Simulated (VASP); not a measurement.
CsH: phonons with PBE

Crystal: CsH.

```
Cs H
1.0
     3.86120    0.00000    0.00000
     0.00000    3.86120    0.00000
     0.00000    0.00000    3.86120
Cs H
1 1
Direct
  0.00000 0.00000 0.00000
  0.50000 0.50000 0.50000
```

The cell comes from a database or a generator and needn't be the stable form of this composition.

```yaml
Program: VASP 6.6.1
Task: phonons
Functional: PBE
Potentials_or_basis: VASP PAW PBE potentials, release 64 (Cs_sv, H)
Cutoff: 520 eV
k_mesh: 6 × 6 × 6
Occupations: gaussian, width 0.01 eV
Spin: no spin polarisation
Dipole_correction: no
Further_INCAR_settings: ALGO = Fast; EDIFF = 1e-08; NBANDS = 12; IBRION = 8; NSW = 1
```

The electronic dielectric tensor (diagonal) is 3.58 and the born charges (mean of the diagonal) is Cs +1.17; H -1.17 e. The highest phonon frequency at Γ, LO-TO splitting left out is 286 cm⁻¹.

Phonon frequencies in cm⁻¹ (negative: imaginary):
```csv
q point,frequencies
"(0.000, 0.000, 0.000)",0 0 0 286 286 286
```

Electronic dielectric tensor:
```
3.58 0.00 0.00
0.00 3.58 0.00
0.00 0.00 3.58
```

Born effective charge tensors (e):
atom 1, Cs
```
1.17 0.00 0.00
0.00 1.17 0.00
0.00 0.00 1.17
```
atom 2, H
```
-1.17  0.00  0.00
 0.00 -1.17  0.00
 0.00  0.00 -1.17
```

Wall time 2.5 min on 1 thread of Intel(R) Xeon(R) Platinum 8488C (Sapphire Rapids), on a shared host, peak memory 0.23 GiB.

The run has no spin-orbit coupling, so splittings on Cs are missing.
